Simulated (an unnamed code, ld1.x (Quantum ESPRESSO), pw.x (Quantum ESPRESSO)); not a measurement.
Ta (Z = 73): does the TM potential hold in the solid?

* Element: tantalum
* Generator: ld1.x (Quantum ESPRESSO) 7.5
* Type: norm-conserving Troullier–Martins (Kleinman–Bylander form)
* Functional: PBE
* Relativity: scalar-relativistic
* Frozen core: [Xe] 4f14
* Valence charge: 5
* Reference configuration: 5d3 6s2 6p0
* Partial waves: 6p (bound, empty): rc 4.12 bohr; 5d (bound): rc 2.10 bohr; 6s (bound): rc 2.20 bohr
* Local potential: the s channel
* Core correction: none

Atomic tests: cutoffs needed: 30 Ry and 35 Ry (the cutoffs (Ry, on a coarse ladder) from which the occupation-weighted sum of valence levels, in a spherical-Bessel basis at the reference potential, stays within 10 and 1 mRy of its value at 400 Ry); ghost test: no extra level below or beside the all-electron valence levels (p, d, s, f tested) (spherical-Bessel basis up to 400 Ry, 20 bohr box); largest excitation error: +133 meV (all-electron minus pseudo) for 5d2 6s0 6p0, out of 7 test configurations.

Crystal test: bcc Ta in pw.x 7.5, no spin, 14³ k-points, Fermi–Dirac smearing 0.01 Ry, cutoffs 45/180 Ry. The reference is all-electron LAPW (unnamed code) with the same functional, mesh and smearing; V0 and B0 come from Birch–Murnaghan fits to the pressures at five volumes. Errors are pseudo minus all-electron; Δ is the rms difference of the E(V) curves that follow from these fits, minima aligned, over ±6 % about the mean V0. Mesh and smearing are coarse, so the numbers serve the comparison and aren't converged zero-temperature values; the lattice is a test structure that the element need not adopt.

All-electron: a0 = 3.321 Å (V0 = 18.31 Å³/atom), B0 = 193.2 GPa.

**Question.** How far does the potential miss the all-electron equation of state?

**Answer.** mean pressure error (GPa): +6.45; a0 (Å): 3.356; a0 error (%): +1.08; B0 error (%): -4.6; Δ (meV/atom): 24.7. The largest radius (4.12 bohr) exceeds half the bond length (2.71 bohr), so the spheres overlap, which is one possible source of error among others. This is a poor potential for the solid.

```
V (Å³/atom)  P all-electron (GPa)  P pseudo (GPa)
     17.282                 12.43           19.66
     17.737                  6.48           13.31
     18.192                  1.22            7.65
     18.647                 -3.44            2.62
     19.102                 -7.57           -1.85
```

**Question.** At the middle volume, how do free energy and pressure move when the wave cutoff is lowered (ecutrho kept at four times it)?

**Answer.**

```csv
cutoff (Ry),shift of F (meV/atom),shift of P (GPa)
20,+793.4,-24.80
27,+65.5,-3.57
36,+3.1,+0.16
```

The run at the middle volume (104 k-points, 7 iterations) took about 5.5 s on one core of a shared host (Neoverse-V2, 192 threads, 1485 GiB, load 98).
